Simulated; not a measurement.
**Transmission past a defect: Pt wire along [110], 2 atoms a period, Au in place of one Pt**

What does the defect do to the conductance?

Method: DFT PBE, plane waves, PAW; relaxation of a wire's period, in the first sound run; inputs show where later runs differ.

**1. The structure**

The cell holds 2 atoms: 2 Pt. Its edges and angles: a = 8.785 Å, b = 8.204 Å, c = 2.807 Å, α = 90.0°, β = 90.0°, γ = 90.0°. Vacuum lies along a and b. The structure's axis is c.

**2. Relaxation of atoms and period**

Band widths follow the bond lengths, so the wire is relaxed first. The atoms and the third cell vector are free; the box across stays fixed as vacuum. Moments are seeded so that a magnetic state can form if it lies lower. A Fermi-Dirac smearing is set since the result may be a metal. The pressure printed is a third of the stress's trace over the whole box, vacuum included; only the stress along the axis is relaxed.

input.yaml reads:

```yaml
crystal:
  lattice:
    - [8.785, 0.0, 0.0]
    - [0.0, 8.204, 0.0]
    - [0.0, 0.0, 2.8072139213]
  atoms:
    - { symbol: Pt, position: [0.387023335, 0.414431984, 0.0], spin: 0.48 }
    - { symbol: Pt, position: [0.612976665, 0.585520107, 0.5], spin: 0.48 }
magnetization:
  spin_polarized: true
kpoints:
  mp_grid: { grid: [1, 1, 29] }
scf:
  occupations: { method: fermi_dirac, width: 0.05 }
hamiltonian:
  xc: pbe
relax:
  cell: { fix: [a, b, alpha, beta, gamma] }
  max_steps: 60
```

Run with:

```
$ dft run input.yaml --threads 4 --pin off --max-ram 16384MiB --backend cpu --events-out ev --progress --plain --runs-dir out
```

Numbers of over 12 decimals in the logs are rounded to 6 here.

The program printed:

```text
Engine: dft, aarch64-unknown-linux-gnu
Pseudopotentials: kind: paw
Pseudopotential: Pt, paw, valence charge 18, recommended cutoff 420 eV (normal), Pt.paw
Functional definition: PBE
  parameter kappa = 0.804
  parameter beta = 0.066725
  exchange = pbe_x(kappa = kappa, mu = beta*pi^2/3)
  correlation = pbe_c(beta = beta)
Crystal: 2 atoms, lattice volume = 202.322 Å³
Basis set: ecut = 420 eV, 3991 PW (Γ), exchange–correlation on 120×120×40 points (8 copies of the dense FFT grid, shifted against one another)
Bands: 23, of which v1, the nominal top of the filled ones, is band 18 counted from 1 (17 counted from 0)
Symmetry: 4 space group operations
Space group: P21/m (ITA 11), of the structure as read, at distance tolerance 5.9e-5 Å
Magnetic group: BNS 11.50 (UNI 57), of the structure as read, at distance tolerance 5.9e-5 Å
k-points: 15 of 29
Non-local potential: Pt, projectors of the file, l = 0: 3, l = 1: 2, l = 2: 2, l = 3: 1
PAW form: soft (Blöchl's): semilocal exchange-correlation on the pseudo side does not see the compensation charge
PAW one-centre angular grid: Pt, 590 points (default); XC on 64 Gauss nodes
Initial density: superposition of atomic densities (neutral atoms: chi_scale 0, normalization atom)
Starting moments: Σ|m| = 0.96 μB on 2 of 2 sites
Initial wavefunctions: pseudopotential atomic-orbital guess
Functional: x = pbe(κ = 0.804, μ = 0.219515), c = pbe(β = 0.066725)
SCF iter   1: F=—  HF=-25041.432343 eV  |F-HF|=—  |Δ(HF+E_count)|=         —  Δρ=1.36e-2 (↑1.23e-2 ↓1.36e-2)  dr2=1.54e0  dr2_m=1.67e-2  M=0.884 μB ∫|m|=0.889 μB  β_m=0.30  ethr=3.10e-3  ⟨swp⟩=6.0  Hψ=3059  notcnv=0
Mixer restart at iter 1: flushing history
preconditioner: auto → LDOS  [metal: Δε(μ)=0.011 eV  Ē_g=5.300 eV  σ=0.050 eV  W_gap=0.05  n_scr=20 (ndim 8)  ℏωp=11.7 eV  f_vac=0.661  D(μ)=7.20/eV (n_scr^D=54)]
spin=Collinear: LDOS preconditioning applied to the charge; magnetization (m = ρ↑ − ρ↓) channel mixes plain (no charge-response kernel on spin).
SCF iter   2: F=—  HF=-25041.279066 eV  |F-HF|=—  |Δ(HF+E_count)|=   1.53e-1  Δρ=8.03e-3 (↑7.20e-3 ↓8.03e-3)  dr2=3.94e-1  dr2_m=1.20e-2  M=0.880 μB ∫|m|=0.885 μB  β_m=0.45  ethr=3.10e-3  ⟨swp⟩=2.8  Hψ=1345  notcnv=0  defer=6
SCF iter   3: F=—  HF=-25041.353344 eV  |F-HF|=—  |Δ(HF+E_count)|=   7.43e-2  Δρ=2.90e-3 (↑2.21e-3 ↓2.90e-3)  dr2=2.11e-2  dr2_m=3.68e-3  M=0.884 μB ∫|m|=0.892 μB  β_m=0.60  ethr=1.10e-3  ⟨swp⟩=2.0  Hψ=1123  notcnv=0  defer=6
SCF iter   4: F=—  HF=-25041.383720 eV  |F-HF|=—  |Δ(HF+E_count)|=         —  Δρ=9.75e-4 (↑6.48e-4 ↓9.75e-4)  dr2=1.80e-3  dr2_m=6.57e-4  M=0.893 μB ∫|m|=0.904 μB  β_m=0.60  ethr=5.87e-5  ⟨swp⟩=2.5  Hψ=1336  notcnv=0  defer=6
Mixer restart at iter 4: flushing history
SCF iter   5: F=—  HF=-25041.386132 eV  |F-HF|=—  |Δ(HF+E_count)|=   2.41e-3  Δρ=5.92e-4 (↑3.64e-4 ↓5.92e-4)  dr2=6.65e-4  dr2_m=2.72e-4  M=0.898 μB ∫|m|=0.909 μB  β_m=0.80  ethr=5.01e-6  ⟨swp⟩=2.8  Hψ=1174  notcnv=0  defer=6
SCF iter   6: F=—  HF=-25041.387113 eV  |F-HF|=—  |Δ(HF+E_count)|=   9.80e-4  Δρ=1.72e-4 (↑1.48e-4 ↓1.72e-4)  dr2=1.91e-4  dr2_m=2.12e-5  M=0.905 μB ∫|m|=0.917 μB  β_m=0.72  ethr=1.85e-6  ⟨swp⟩=2.0  Hψ=1145  notcnv=0  defer=6
SCF iter   7: F=—  HF=-25041.387093 eV  |F-HF|=—  |Δ(HF+E_count)|=   1.97e-5  Δρ=5.43e-5 (↑5.43e-5 ↓4.67e-5)  dr2=7.43e-6  dr2_m=3.24e-6  M=0.908 μB ∫|m|=0.919 μB  β_m=0.75  ethr=5.30e-7  ⟨swp⟩=2.0  Hψ=997  notcnv=0  defer=6
SCF iter   8: F=—  HF=-25041.387058 eV  |F-HF|=—  |Δ(HF+E_count)|=   3.45e-5  Δρ=2.75e-5 (↑2.75e-5 ↓2.04e-5)  dr2=1.14e-6  dr2_m=8.43e-7  M=0.909 μB ∫|m|=0.921 μB  β_m=0.85  ethr=2.06e-8  ⟨swp⟩=2.1  Hψ=1108  notcnv=0  defer=6
SCF iter   9: F=—  HF=-25041.387059 eV  |F-HF|=—  |Δ(HF+E_count)|=   8.28e-7  Δρ=8.47e-6 (↑6.10e-6 ↓8.47e-6)  dr2=5.49e-8  dr2_m=9.04e-8  M=0.911 μB ∫|m|=0.922 μB  β_m=0.93  ethr=3.16e-9  ⟨swp⟩=2.2  Hψ=1175  notcnv=0  defer=6
SCF iter  10: F=—  HF=-25041.387059 eV  |F-HF|=—  |Δ(HF+E_count)|=   3.21e-8  Δρ=2.32e-6 (↑1.67e-6 ↓2.32e-6)  dr2=9.60e-9  dr2_m=3.22e-9  M=0.911 μB ∫|m|=0.922 μB  β_m=0.85  ethr=1.52e-10  ⟨swp⟩=2.0  Hψ=1208  notcnv=0  defer=6
SCF iter  11: F=—  HF=-25041.387059 eV  |F-HF|=—  |Δ(HF+E_count)|=   1.04e-9  Δρ=8.78e-7 (↑3.88e-7 ↓8.78e-7)  dr2=6.55e-10  dr2_m=5.25e-10  M=0.911 μB ∫|m|=0.922 μB  β_m=0.92  ethr=2.67e-11  ⟨swp⟩=1.9  Hψ=2047  notcnv=0
SCF iter  12: F=-25041.387059 eV  HF=-25041.387059 eV  |F-HF|=1.49e-10  |Δ(HF+E_count)|=  8.37e-10  Δρ=2.56e-7 (↑1.76e-7 ↓2.56e-7)  dr2=3.34e-10  dr2_m=2.88e-11  M=0.911 μB ∫|m|=0.922 μB  ethr=1.82e-12  ⟨swp⟩=3.0  Hψ=1586  notcnv=0
SCF 1 converged in 12 iterations: F = -25041.387059 eV  dr2 = 3.34e-10
  greatest PAW one-centre occupation: 1.000 electrons in one spin orbital (limit 2), on the Pt atom at site 1 (counted from 0), in its partial waves of l = 0
relax step   1: F+E_penalty+E_count = -25041.38705932 eV  Δ(F+E_penalty+E_count) = +0.000e0 eV  max|allowed force component| = 1.525e0 eV/Å  Δτ_max = 0.0000 Å  P = -3.738 GPa  Ω = 202.322 Å³  fix = [a, b, alpha, beta, gamma]  reactions: a -2.483, b -1.267 GPa; gamma +1.681 GPa/rad  (12 SCF iters, dr2 threshold 1.00e-7 eV, accepted)
Crystal: 2 atoms, lattice volume = 192.279 Å³
Basis set: ecut = 420 eV, 3771 PW (Γ), exchange–correlation on 120×120×40 points (8 copies of the dense FFT grid, shifted against one another)
Initial density: handed on by an earlier stage of this run
Starting moments: Σ|m| = 0.96 μB on 2 of 2 sites; this step starts from the density that it was given
Initial wavefunctions: those handed on with the density
iter 1 solved again at ethr=4.47e-4 eV; its pass at ethr=3.10e-3 eV (dr2=1.61e-1 eV) is discarded
SCF iter   1: F=—  HF=-25041.932614 eV  |F-HF|=—  |Δ(HF+E_count)|=         —  Δρ=8.66e-3 (↑8.56e-3 ↓8.66e-3)  dr2=1.64e-1  dr2_m=6.28e-2  M=0.546 μB ∫|m|=0.562 μB  β_m=0.30  ethr=4.47e-4  ⟨swp⟩=1.0  Hψ=4016  notcnv=0
preconditioner: auto → LDOS  [metal: Δε(μ)=0.032 eV  Ē_g=6.205 eV  σ=0.050 eV  W_gap=0.16  n_scr=20 (ndim 8)  ℏωp=12.0 eV  f_vac=0.687  D(μ)=5.86/eV (n_scr^D=32)]
spin=Collinear: LDOS preconditioning applied to the charge; magnetization (m = ρ↑ − ρ↓) channel mixes plain (no charge-response kernel on spin).
SCF iter   2: F=—  HF=-25041.905131 eV  |F-HF|=—  |Δ(HF+E_count)|=   2.75e-2  Δρ=5.86e-3 (↑5.60e-3 ↓5.86e-3)  dr2=5.72e-2  dr2_m=3.14e-2  M=0.561 μB ∫|m|=0.577 μB  β_m=0.54  ethr=4.47e-4  ⟨swp⟩=2.0  Hψ=817  notcnv=0
SCF iter   3: F=—  HF=-25041.902977 eV  |F-HF|=—  |Δ(HF+E_count)|=   2.15e-3  Δρ=1.26e-3 (↑1.04e-3 ↓1.26e-3)  dr2=1.51e-3  dr2_m=1.78e-3  M=0.579 μB ∫|m|=0.596 μB  β_m=0.63  ethr=1.59e-4  ⟨swp⟩=2.1  Hψ=1140  notcnv=0
[...]
relax step   4: F+E_penalty+E_count = -25042.19964634 eV  Δ(F+E_penalty+E_count) = -3.457e-2 eV  max|allowed force component| = 3.394e-1 eV/Å  Δτ_max = 0.0419 Å  P = +0.114 GPa  Ω = 176.041 Å³  energy of the carried Pulay correction = +1.856e-3 eV  fix = [a, b, alpha, beta, gamma]  reactions: a -0.634, b -0.339 GPa; gamma +0.426 GPa/rad  (10 SCF iters, dr2 threshold 2.00e-7 eV, accepted)
[...]
relax step   5: F+E_penalty+E_count = -25042.22343967 eV  Δ(F+E_penalty+E_count) = -2.379e-2 eV  max|allowed force component| = 1.459e-1 eV/Å  Δτ_max = 0.0432 Å  P = +0.191 GPa  Ω = 178.652 Å³  energy of the carried Pulay correction = +1.660e-3 eV  fix = [a, b, alpha, beta, gamma]  reactions: a +0.208, b +0.082 GPa; gamma -0.177 GPa/rad  (10 SCF iters, dr2 threshold 2.00e-7 eV, accepted)
[...]
relax step   6: F+E_penalty+E_count = -25042.22502468 eV  Δ(F+E_penalty+E_count) = -1.585e-3 eV  max|allowed force component| = 8.672e-3 eV/Å  Δτ_max = 0.0091 Å  P = -0.039 GPa  Ω = 178.778 Å³  energy of the carried Pulay correction = +1.651e-3 eV  fix = [a, b, alpha, beta, gamma]  reactions: a -0.054, b -0.049 GPa; gamma +0.008 GPa/rad  (9 SCF iters, dr2 threshold 2.00e-7 eV, accepted)
Basis set: ecut = 420 eV, 3515 PW (Γ), exchange–correlation on 120×120×36 points (8 copies of the dense FFT grid, shifted against one another)
Initial wavefunctions: pseudopotential atomic-orbital guess (no wavefunctions were taken with the density)
iter 1 solved again at ethr=5.41e-7 eV; its pass at ethr=3.10e-3 eV (dr2=1.95e-4 eV) is discarded
SCF iter   1: F=—  HF=-25042.221892 eV  |F-HF|=—  |Δ(HF+E_count)|=         —  Δρ=1.24e-4 (↑1.24e-4 ↓1.24e-4)  dr2=2.55e-5  dr2_m=3.57e-11  M=0.000 μB ∫|m|=0.000 μB  β_m=0.65  ethr=5.41e-7  ⟨swp⟩=3.1  Hψ=4932  notcnv=0
preconditioner: auto → LDOS  [metal: Δε(μ)=0.042 eV  Ē_g=6.448 eV  σ=0.050 eV  W_gap=0.21  n_scr=10 (ndim 8)  ℏωp=12.4 eV  f_vac=0.671  D(μ)=4.16/eV (n_scr^D=20)]
spin=Collinear: LDOS preconditioning applied to the charge; magnetization (m = ρ↑ − ρ↓) channel mixes plain (no charge-response kernel on spin).
SCF iter   2: F=—  HF=-25042.221900 eV  |F-HF|=—  |Δ(HF+E_count)|=   7.36e-6  Δρ=4.00e-5 (↑4.00e-5 ↓4.00e-5)  dr2=1.91e-6  dr2_m=2.70e-11  M=0.000 μB ∫|m|=0.000 μB  β_m=0.53  ethr=7.07e-8  ⟨swp⟩=2.9  Hψ=1252  notcnv=0
SCF iter   3: F=—  HF=-25042.221902 eV  |F-HF|=—  |Δ(HF+E_count)|=   2.79e-6  Δρ=1.73e-5 (↑1.72e-5 ↓1.73e-5)  dr2=4.44e-7  dr2_m=1.66e-11  M=0.000 μB ∫|m|=0.000 μB  β_m=0.61  ethr=5.32e-9  ⟨swp⟩=2.0  Hψ=990  notcnv=0
SCF iter   4: F=—  HF=-25042.221903 eV  |F-HF|=—  |Δ(HF+E_count)|=   7.08e-7  Δρ=3.74e-6 (↑3.66e-6 ↓3.74e-6)  dr2=5.53e-8  dr2_m=8.19e-12  M=0.000 μB ∫|m|=0.000 μB  β_m=0.63  ethr=1.23e-9  ⟨swp⟩=2.2  Hψ=1010  notcnv=0
SCF iter   5: F=—  HF=-25042.221903 eV  |F-HF|=—  |Δ(HF+E_count)|=   3.76e-8  Δρ=1.68e-6 (↑1.62e-6 ↓1.68e-6)  dr2=1.84e-8  dr2_m=4.56e-12  M=0.000 μB ∫|m|=0.000 μB  β_m=0.71  ethr=1.53e-10  ⟨swp⟩=2.0  Hψ=990  notcnv=0
SCF iter   6: F=—  HF=-25042.221903 eV  |F-HF|=—  |Δ(HF+E_count)|=   1.50e-8  Δρ=3.02e-7 (↑2.63e-7 ↓3.02e-7)  dr2=9.14e-10  dr2_m=1.33e-12  M=0.000 μB ∫|m|=0.000 μB  β_m=0.82  ethr=5.12e-11  ⟨swp⟩=2.3  Hψ=952  notcnv=0
SCF iter   7: F=—  HF=-25042.221903 eV  |F-HF|=—  |Δ(HF+E_count)|=   2.84e-8  Δρ=7.67e-8 (↑7.67e-8 ↓6.73e-8)  dr2=2.98e-11  dr2_m=7.52e-13  M=0.000 μB ∫|m|=0.000 μB  β_m=0.89  ethr=2.54e-12  ⟨swp⟩=2.0  Hψ=1006  notcnv=0
SCF iter   8: F=—  HF=-25042.221903 eV  |F-HF|=—  |Δ(HF+E_count)|=  5.09e-11  Δρ=2.48e-8 (↑2.48e-8 ↓1.54e-8)  dr2=2.30e-12  dr2_m=2.49e-13  M=0.000 μB ∫|m|=0.000 μB  β_m=0.94  ethr=1.00e-12  ⟨swp⟩=1.0  Hψ=690  notcnv=0
SCF iter   9: F=-25042.221903 eV  HF=-25042.221903 eV  |F-HF|=3.64e-12  |Δ(HF+E_count)|=  7.28e-12  Δρ=8.39e-9 (↑5.97e-9 ↓8.39e-9)  dr2=1.49e-13  dr2_m=4.08e-14  M=0.000 μB ∫|m|=0.000 μB  ethr=1.00e-12  ⟨swp⟩=4.0  Hψ=2641  notcnv=0
the starting moments were not kept: the SCF closed with an absolute magnetisation of 1.6e-6 μB, where they sum to 0.96 μB in size (2 sites). That is at most 0.1 of that sum. Measured as dr2_m measures the in/out step, that magnetisation stands 4.3e-13 eV from none, at or under the dr2_threshold of 2.0e-11 eV: it is no larger than a step whose dr2_m would equal this threshold.
SCF 7 converged in 9 iterations: F = -25042.221903 eV  dr2 = 1.49e-13
relax step   7: F+E_penalty+E_count = -25042.22190321 eV  Δ(F+E_penalty+E_count) = +3.121e-3 eV  max|allowed force component| = 8.094e-3 eV/Å  Δτ_max = 0.0000 Å  P = -0.036 GPa  Ω = 178.778 Å³  fix = [a, b, alpha, beta, gamma]  reactions: a -0.053, b -0.049 GPa; gamma +0.005 GPa/rad  stress off target by 5.38e-3 GPa on what of the cell is left free  SCF on the basis re-selected at this cell (its energy is not comparable with the rows above)  (9 SCF iters)
basis re-selected at this cell: Δ(F+E_penalty+E_count) = +3.121e-3 eV, ΔP = +0.003 GPa vs the last step (what re-selecting the basis moved, of the pressure what is left beyond the Pulay correction that the steps carried, after the strain that the cell walked since its last selection, with what the two solves' SCF thresholds leave and, on support functions, any second-order correction that the steps lacked; it is no measure of the basis error at this ecutwfc). The dense FFT grid was sized anew with the basis: this SCF ran on 60×60×18 points, the steps before it on 60×60×20, so part of this shift can come from that change (see relax.cell in the input reference). [rest of the remark cut]
SCF converged after 9 iterations
Magnetization: 0.0000 μB (18.0000 up, 18.0000 down)
Absolute magnetization: 0.0000 μB (∫|ρ↑−ρ↓|, with the PAW one-centre terms)
Spin contamination: 0.0000 ħ² per cell (⟨S²⟩ above its minimum at these occupations)
Per-site moments (μB) at R_I (Å): [(5.195809205096177e-7, 1.023225), (5.195809201802495e-7, 1.023225)]
Free energy (F): -25042.221903 eV
Harris-Foulkes:  -25042.221903 eV  (|F-HF|=3.64e-12)
Internal energy: -25042.188136 eV  (E = F + TS)
E sigma→0 (E₀):  -25042.205020 eV
Entropy (-TS):   -0.033767 eV (-16.884 meV/atom)
Fermi energy:    -0.956339 eV
--- Per-component energies (eV) ---
  E_band       = -1087.874506
  E_kinetic    = 1274.020857
  E_local      = -12228.861618  (includes V_loc(G=0)·N_el)
  E_nonlocal   = 402.790665
  E_hartree    = 5322.290780
  E_xc         = -519.400260
  E_vxc        = -599.568830  (∫ρ·V_xc dr)
  E_paw        = -18909.870961  (= ΣΔE_a)
  E_vpaw       = -580.837516  (= ΣTr[D̂ρ^β])
  E_aug_tail   = 0.000393  (compensation charges beyond the density's cutoff)
  E_ewald      = -383.157991
  E_smearing   = -0.033767  (= −TS)
  E_closure    = -0.000000  (closes the sum)
  Σ components = -25042.221903   (vs F -25042.221903, Δ=0.00e0)
--- Forces (eV/Å), atoms counted from 1 ---
  atom   1  Pt     0.00809426     0.00680973    -0.00000000
  atom   2  Pt    -0.00809426    -0.00680973     0.00000000
  max |Σ_I F_I| component: 1.73e-18 eV/Å
--- Stress (GPa, compression-positive) ---
       -0.052715      -0.004615       0.000000
       -0.004615      -0.048926       0.000000
        0.000000       0.000000      -0.005384
  P = ⅓ Tr σ = -0.0357 GPa (-0.357 kbar)
--- Relaxed structure (6 steps of the walk, 6 accepted, 1 SCFs on fresh bases) ---
  F+E_penalty+E_count = -25042.22190321 eV   max|allowed force component| = 8.094e-3 eV/Å   (the final SCF, on the basis selected at the relaxed cell)
  cell:  # Å, volume = 178.7782 Å³
    - [8.785, 0, 0]
    - [0, 8.204, 0]
    - [0, 0, 2.480545]
  atoms:
    - { symbol: Pt, position: [0.391533, 0.418349, 1.2709043744936113e-18] }
    - { symbol: Pt, position: [0.608467, 0.581603, 0.500000] }
```

Elapsed: 27 s, on 4 threads of Arm Neoverse V1, shared host; peak memory 0.49 GiB; 97 s of CPU time.

Relaxation path:

```tsv
step	energy less that of the first step (eV)	largest force component (eV/Å)	pressure (GPa)	volume (Å³)
1	0.0000	1.5248	-3.74	202.32
2	-0.5181	1.6076	0.90	192.28
3	-0.7780	0.2523	-1.25	184.79
4	-0.8126	0.3394	0.11	176.04
5	-0.8364	0.1459	0.19	178.65
6	-0.8380	0.0087	-0.04	178.78
7*	-0.8348	0.0081	-0.04	178.78
```

Relaxation steps marked * repeat the geometry before them on a plane-wave basis chosen anew for their cell, so energy and pressure can jump there.

The run keeps the 4 symmetry operations that it works with, so distortions that break them were not tested.

```tsv
cell as run	before	after	change
c (Å)	2.807	2.481	-11.6 %
```

The atoms that moved most (Å, along periodic axes as changes of fractional coordinates times the final cell, across vacuum about the mean position):

```tsv
atom	dx	dy	dz	length
Pt1	0.040	0.032	0.000	0.051
Pt2	-0.040	-0.032	0.000	0.051
```

The relaxed structure:

```cif
data_structure
_symmetry_space_group_name_H-M 'P 1'
_symmetry_Int_Tables_number 1
_cell_length_a 8.7850
_cell_length_b 8.2040
_cell_length_c 2.4805
_cell_angle_alpha 90.000
_cell_angle_beta 90.000
_cell_angle_gamma 90.000
_cell_volume 178.78
loop_
_atom_site_label
_atom_site_type_symbol
_atom_site_fract_x
_atom_site_fract_y
_atom_site_fract_z
_atom_site_occupancy
Pt1 Pt 0.39153 0.41835 0.00000 1
Pt2 Pt 0.60847 0.58160 0.50000 1
```

This step gave:

```
energy at zero smearing    : -25042.2050 eV
cell length along the wire : 2.481 Å
```

The cell's length comes to 2.481 Å with no moment.

(Part 1 of 3 ends here.)

[Logs are printed without paths, hosts, clocks, repeated set-up lines and the standing remarks that a program may print on its own settings, such as how far it seeks lower states.]

[Hosts, paths, dates, database ids (printed as entryN), source tags and the programs' standing remarks are cut or masked in the printed files.]
